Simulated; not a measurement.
## Relaxing an invented AlGaN₂ structure

These are results of DFT PBE, scalar-relativistic, plane waves, PAW, not measurements. Cutoff 420 eV, Gaussian smearing, Γ-centred meshes. Cell and atoms relax first on a coarse mesh, the cell is then made exact in the group found at 0.06 to 0.08 Å, and last on a converged mesh; the steps can't lower the symmetry of their start. No spin polarisation.

This trial cell of AlGaN₂ was written down by chemical analogy (P3m1, No. 156). Its size is a guess.

```cif
data_structure
_symmetry_space_group_name_H-M 'P3m1'
_symmetry_Int_Tables_number 156
_cell_length_a 3.2218
_cell_length_b 3.2218
_cell_length_c 5.2061
_cell_angle_alpha 90.000
_cell_angle_beta 90.000
_cell_angle_gamma 120.000
_cell_volume 46.80
loop_
_atom_site_label
_atom_site_type_symbol
_atom_site_symmetry_multiplicity
_atom_site_Wyckoff_symbol
_atom_site_fract_x
_atom_site_fract_y
_atom_site_fract_z
_atom_site_occupancy
Al1 Al 1 a 0.00000 0.00000 0.00000 1
Ga1 Ga 1 b 0.33333 0.66667 0.50000 1
N1 N 1 a 0.00000 0.00000 0.38000 1
N2 N 1 b 0.33333 0.66667 0.88000 1
```

Formation energies are uncorrected and refer to the elements' standard structures at the same level (N₂ as a molecule).

**Question.** What does it relax into?

**Answer.** The symmetry stays P3m1 (No. 156). The volume per atom shrinks by 4.2 %, from 11.7 to 11.2 Å³. The shortest distance goes from 1.96 Å (Al–N and Ga–N) to 1.91 Å (Al–N). Conventional cell: a = 3.172 Å, c = 5.143 Å. Al is surrounded by 4 N at 1.91–1.92 Å; Ga is surrounded by 4 N at 1.95–1.98 Å; N on its first site is surrounded by 1 Al at 1.91 Å and 3 Ga at 1.95 Å; around N on its second site lie 3 Al at 1.92 Å and 1 Ga at 1.98 Å.

```xyz
4
Lattice="3.1722 0.0000 0.0000 -1.5861 2.7472 0.0000 0.0000 0.0000 5.1428" Properties=species:S:1:pos:R:3 pbc="T T T"
Al    1.5861    0.9157    5.1420
Ga    0.0000    0.0000    2.5810
N     1.5861    0.9157    1.9074
N     0.0000    0.0000    4.5636
```

**Question.** How does it come out in energy, and is it a metal?

**Answer.**

* Formation energy: −0.896 eV/atom
* Gap on the 12×12×6 mesh of the 4-atom cell: 2.69 eV

A negative formation energy is needed for stability but isn't enough: competing phases decide.

The last run used Gaussian smearing of 0.02 eV. Kohn–Sham gaps at this level usually fall short of measured ones. A structure relaxed within its symmetry needn't be a true minimum.

Of two of the runs behind this (PBE cell relaxation; inputs of 4 atoms), the shorter took 10 s of wall time and the longer 54 s, on one thread of Intel Xeon at 2.5 GHz (Skylake/Cascade Lake). Launch command: `dft run input.yaml --threads 1 --pin off --max-ram 2560MiB --backend cpu --events-out ev --progress --plain --runs-dir out`. The hosts were shared with other jobs. The program was a development build.
